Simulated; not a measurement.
Calculated with an electronic-structure code: Cs2CaH4, settings compared

Input:

```yaml
crystal:
  lattice:
    - [0.0, 4.400262, 0.0]
    - [4.400262, 0.0, 0.0]
    - [2.200131, 2.200131, -7.5111]
  atoms:
    - { symbol: Cs, position: [0.358, 0.358, 0.284] }
    - { symbol: Cs, position: [0.642, 0.642, 0.716] }
    - { symbol: H, position: [0.5, 0.0, 0.0] }
    - { symbol: H, position: [0.0, 0.5, 0.0] }
    - { symbol: Ca, position: [0.0, 0.0, 0.0] }
    - { symbol: H, position: [0.137, 0.137, 0.726] }
    - { symbol: H, position: [0.863, 0.863, 0.274] }
  symmetry: { tolerance: 0.0003 }
kpoints:
  mp_grid: { grid: [4, 4, 4], shift: [0, 0, 0] }
magnetization:
  spin_polarized: false
scf:
  occupations: { method: fermi_dirac, width: 0.0131 }
hamiltonian:
  pseudopotentials: { kind: paw }
  xc: pbe
basis:
  ecutwfc: 420
output:
  forces: true
  stress: true
  eigenvalues: true
  write_density: true
  write_potential: true
  elf: true
  volumetric_format: npy
```

Run with:

```bash
dft run input.yaml --threads 1 --pin off --max-ram 2560MiB --backend cpu --events-out ev --progress --plain --runs-dir out
```

Origin of the cell: a known structure type with other elements, at an estimated volume, so it need not be a known compound.

Output of this run (shortened):

```
SCF iter   1: F=—  HF=-13223.858344 eV  Δρ=1.34e-3  dr2=6.85e-3
SCF iter   2: F=—  HF=-13223.857874 eV  Δρ=5.77e-4  dr2=1.00e-3  defer=20
SCF iter   3: F=—  HF=-13223.858070 eV  Δρ=1.95e-4  dr2=6.40e-5  defer=20
SCF iter   4: F=—  HF=-13223.858120 eV  Δρ=3.41e-5  dr2=1.67e-6  defer=20
SCF iter   5: F=-13223.858122 eV  HF=-13223.858121 eV  Δρ=6.86e-6  dr2=6.90e-8  defer=20
SCF iter   6: F=-13223.858122 eV  HF=-13223.858122 eV  Δρ=1.34e-6  dr2=4.66e-9
SCF 1 converged in 6 iterations: F = -13223.858122 eV  dr2 = 4.66e-9
SCF converged after 6 iterations
Free energy (F): -13223.858122 eV
Harris-Foulkes:  -13223.858122 eV  (|F-HF|=1.18e-8)
Internal energy: -13223.858122 eV  (E = F + TS)
E sigma→0 (E₀):  -13223.858122 eV
Fermi energy:    5.642114 eV
--- Per-component energies (eV) ---
  E_band       = -246.059799
  E_kinetic    = 622.765280
  E_local      = -1441.240559  (includes V_loc(G=0)·N_el)
  E_nonlocal   = 129.897310
  E_hartree    = 513.164955
  E_xc         = -525.372605
  E_vxc        = -475.258458  (∫ρ·V_xc dr)
  E_paw        = -10993.890087  (= ΣΔE_a)
  E_vpaw       = -108.547678  (= ΣTr[D̂ρ^β])
  E_aug_tail   = -0.004797  (compensation charges beyond the density's cutoff)
  E_ewald      = -1529.177619
  E_smearing   = -0.000000  (= −TS)
  Σ components = -13223.858122   (vs F -13223.858122, Δ=0.00e0)
--- Forces (eV/Å), atoms counted from 1 ---
  atom   1  Cs     0.000000     0.000000    -0.322499
  atom   2  Cs     0.000000     0.000000     0.322499
  atom   3  H      0.000000     0.000000     0.000000
  atom   4  H     -0.000000    -0.000000     0.000000
  atom   5  Ca    -0.000000     0.000000     0.000000
  atom   6  H      0.000000     0.000000     0.890210
  atom   7  H      0.000000     0.000000    -0.890210
  max |Σ_I F_I| component: 2.22e-16 eV/Å
--- Stress (GPa, compression-positive) ---
        3.376352       0.000000       0.000000
        0.000000       3.376352       0.000000
        0.000000       0.000000       5.419955
  P = ⅓ Tr σ = 4.0576 GPa (40.576 kbar)
```

The same input was run again with these changes:

1. `scf.occupations.width` 0.0131 → 0.1; `basis.ecutwfc` 420 → "200 eV"
2. `basis.ecutwfc` 420 → "300 eV"; `scf.n_extra_bands` default → 16
3. `basis.ecutrho_ratio` default → 6
4. `basis.ecutwfc` 420 → "51.4 Ry"

| run | end | SCF iterations | P (GPa) | max force component (eV/Å) | moment (μB) | ΔE(σ→0) (meV/atom) |
| --- | --- | --- | --- | --- | --- | --- |
| base | converged | 6 | 4.06 | 0.890 | – | 0 |
| 1 | converged | 6 | 4.16 | 0.875 | – | 323.06 |
| 2 | converged | 6 | 4.10 | 0.901 | – | 15.69 |
| 3 | converged | 6 | 4.06 | 0.890 | – | 0.00 |
| 4 | converged | 6 | 4.05 | 0.890 | – | -1.00 |

Energies are compared only where functional, datasets, charge and starting cell are the same.

Not properties of the system: run 1 (too coarse or loose: `basis.ecutwfc` = "200 eV"), run 2 (too coarse or loose: `basis.ecutwfc` = "300 eV").

Run 1: the cutoff lies below the datasets' advice.
Run 2: the cutoff lies below the datasets' advice.

Time of the base run: 3.9 s on 1 thread of Arm Neoverse V1 (shared host), peak memory 0.37 GiB, from the program's own first density.
